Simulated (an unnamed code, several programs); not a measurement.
CdHgS2, ordered on the zincblende lattice (R3m) with 4 atoms a cell, relaxed with r2SCAN in the unnamed code (plane waves, PAW): it is trigonal, R3m (No. 160); conventional cell a = 4.179 Å, c = 20.408 Å, 25.72 Å³ an atom. Cd has 4 S at 2.55 Å; Hg has 4 S at 2.57 Å; S has 3 Cd at 2.55 Å and 1 Hg at 2.57 Å; S has 1 Cd at 2.55 Å and 3 Hg at 2.57 Å. The cell was then scaled with its shape and fractional coordinates held, which makes it stiffer than a relaxed compression. No spin polarisation and no zero-point or thermal motion; the cell was built from a prototype and may be hypothetical.

```
V (Å³/atom)  E (meV/atom)
     24.173         19.09
     24.945          4.44
     25.716          0.00
     27.259         15.59
```

(1) Pass a cubic E = c₀ + c₁u + c₂u² + c₃u³, with u = V − 25.523 Å³, through these points.

(2) Where is the minimum, and what bulk modulus follows?

(3) Predict the energy and the pressure at the withheld volume, 26.488 Å³.

Answers

(1) c₀ = 0.24, c₁ = -2.687, c₂ = 7.604, c₃ = -0.5546 (meV and Å³).

(2) dE/du = 0 at u = +0.180, so V₀ = 25.70 Å³. B = V₀ d²E/dV² = 25.70 × (2c₂ + 6c₃u) = 25.70 × 14.609 = 375 meV/Å³, and 1 meV/Å³ is 0.16022 GPa: 60 GPa. A third-order Birch-Murnaghan fit to all five points gives 25.71 Å³ and 60 GPa.

(3) With u = +0.965: E ≈ 4.23 meV and P = −dE/dV ≈ -1.67 GPa. The run gives 4.16 meV and, from its stress, -1.66 GPa.

Time and hardware: 5 of the runs behind this (r2SCAN single point; inputs of 4 atoms) needed 11 to 12 s of wall time each (median 11 s), on 2 threads of Arm Neoverse V2. Launch command: `dft run input.yaml --threads 2 --pin off --max-ram 2764MiB --backend cpu --events-out ev --progress --plain --runs-dir out`. The hosts were shared, so the times are rough. The unnamed code was a development build.
